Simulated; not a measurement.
The calculation used an electronic-structure code, DFT PBE, scalar-relativistic, plane waves, PAW. Settings: cutoff 420 eV, Γ-centred meshes spaced at most about 0.3 Å⁻¹, and about 0.25 Å⁻¹ or finer for metals (2π included), Gaussian smearing. No spin polarisation.

Each guess is relaxed in cell and atoms at zero pressure, on a coarse mesh first where it starts far from rest and then on a converged one. The steps can't lower the symmetry of the start, but it can rise. Energies are static (0 K, no zero-point motion).

Two unrelaxed guesses for HfBi₂O₂:

A.

```
Hf Bi O
1.0
     4.01992    0.00000    0.00000
    -2.00996    3.48135    0.00000
     0.00000    0.00000    8.15882
Hf Bi O
1 2 2
Direct
  0.33333 0.66667 0.50000
  0.00000 0.00000 0.81425
  0.00000 0.00000 0.18575
  0.66667 0.33333 0.31537
  0.66667 0.33333 0.68463
```

B.

```
Hf Bi O
1.0
    -2.14512    2.14512    5.14954
     2.14512   -2.14512    5.14954
     2.14512    2.14512   -5.14954
Hf Bi O
1 2 2
Direct
  0.00000 0.00000 0.00000
  0.25000 0.75000 0.50000
  0.75000 0.25000 0.50000
  0.62606 0.62606 0.00000
  0.37394 0.37394 0.00000
```

**Question.** Where do they end, and which end is lower?

**Answer.** A ends lower, by 0.84 eV/atom. A: P-6m2 at 22.8 Å³/atom → P-6m2 at 21.0 Å³/atom; B: I4/mmm at 19.0 Å³/atom → I4/mmm at 22.4 Å³/atom. Counting O atoms around Bi and Hf (those within 1.25 times the shortest such distance or 1.15 times the sum of covalent radii; the shortest distance is added where it is long for a bond), the end of A has Hf 6, Bi 3 from 3.6 Å and the end of B has Hf 2, Bi 4 from 2.7 Å. End of A. Conventional cell: a = 3.243 Å, c = 11.533 Å. Hf has 6 O at 2.21 Å; Bi is surrounded by 1 Bi at 3.04 Å, 6 Bi at 3.24 Å and 3 O at 3.61 Å; O is surrounded by 3 Hf at 2.21 Å, 1 O at 2.33 Å, 6 O at 3.24 Å and 3 Bi at 3.61 Å. End of B. Conventional cell: a = 5.445 Å, c = 7.554 Å. Around Hf lie 2 O at 2.00 Å and 8 Bi at 3.31 Å; around Bi lie 4 O at 2.72 Å and 4 Hf at 3.31 Å; around O lie 1 Hf at 2.00 Å and 4 Bi at 2.72 Å.

Ends held by symmetry can be saddle points. Weakly bound directions are ill-defined at this level, which has no dispersion term (P-6m2), and this can change margins and order among such cells. Spin–orbit coupling, which can matter for Bi and Hf, is left out.
